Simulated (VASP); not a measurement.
# WS₂: band structure

WS₂, sheet, 3 atoms in the cell. PBE; PAW potentials W_sv, S (PBE set).

What the run is for: bands; k points a path segment: 32; Route: KPOINTS_OPT.

## Input

INCAR:
```
ALGO = Normal
DIPOL = 0.5 0.5 0.500
EDIFF = 1E-7
EFERMI = MIDGAP
ENCUT = 520
GGA = PE
GGA_COMPAT = F
IDIPOL = 3
ISMEAR = 0
LASPH = T
LCHARG = F
LDIPOL = T
LMAXMIX = 4
LREAL = F
LWAVE = F
NBANDS = 36
NELM = 120
NELMDL = -8
PREC = Accurate
SIGMA = 0.03
```

KPOINTS:
```
Automatic mesh
0
Gamma
  13 13 1
  0 0 0
```

KPOINTS_OPT:
```
path GMKGALHA,LM,KH
32
line-mode
reciprocal
 0.0000000000  0.0000000000  0.0000000000  G
 0.5000000000  0.0000000000  0.0000000000  M

 0.5000000000  0.0000000000  0.0000000000  M
 0.3333333333  0.3333333333  0.0000000000  K

 0.3333333333  0.3333333333  0.0000000000  K
 0.0000000000  0.0000000000  0.0000000000  G

 0.0000000000  0.0000000000  0.0000000000  G
 0.0000000000  0.0000000000  0.5000000000  A

 0.0000000000  0.0000000000  0.5000000000  A
 0.5000000000  0.0000000000  0.5000000000  L

 0.5000000000  0.0000000000  0.5000000000  L
 0.3333333333  0.3333333333  0.5000000000  H

 0.3333333333  0.3333333333  0.5000000000  H
 0.0000000000  0.0000000000  0.5000000000  A

 0.5000000000  0.0000000000  0.5000000000  L
 0.5000000000  0.0000000000  0.0000000000  M

 0.3333333333  0.3333333333  0.0000000000  K
 0.3333333333  0.3333333333  0.5000000000  H
```

POSCAR:
```
WS2
1.0
    3.1800000000      0.0000000000      0.0000000000
   -1.5900000000     -2.7539607840      0.0000000000
    0.0000000000      0.0000000000    -19.1250000000
W S
1 2
Direct
    0.0000000000      0.0000000000      0.5000000000
    0.3333333334      0.6666666666      0.4183006536
    0.3333333334      0.6666666666      0.5816993464
```

Commands:
```
cat potpaw_PBE.64/W_sv/POTCAR potpaw_PBE.64/S/POTCAR > POTCAR
mpirun -np 1 vasp_std > vasp.out
```

## Result

- Gap on the path (eV): 1.817
- Direct gap on the path (eV): 1.817
- Smallest gap over path and mesh (eV): 1.817
- Fermi level (eV): -0.753

Limits: PBE gaps are mostly well below measured ones; spin-orbit coupling is off, though it shifts bands of the heavy elements by a tenth of an eV or more; the sheet's bonds weren't relaxed; path segments along the third axis mean nothing for it.

VASP 6.6.1 took 429 s on 1 core (Intel Xeon 6975P-C (Granite Rapids)), a shared host.
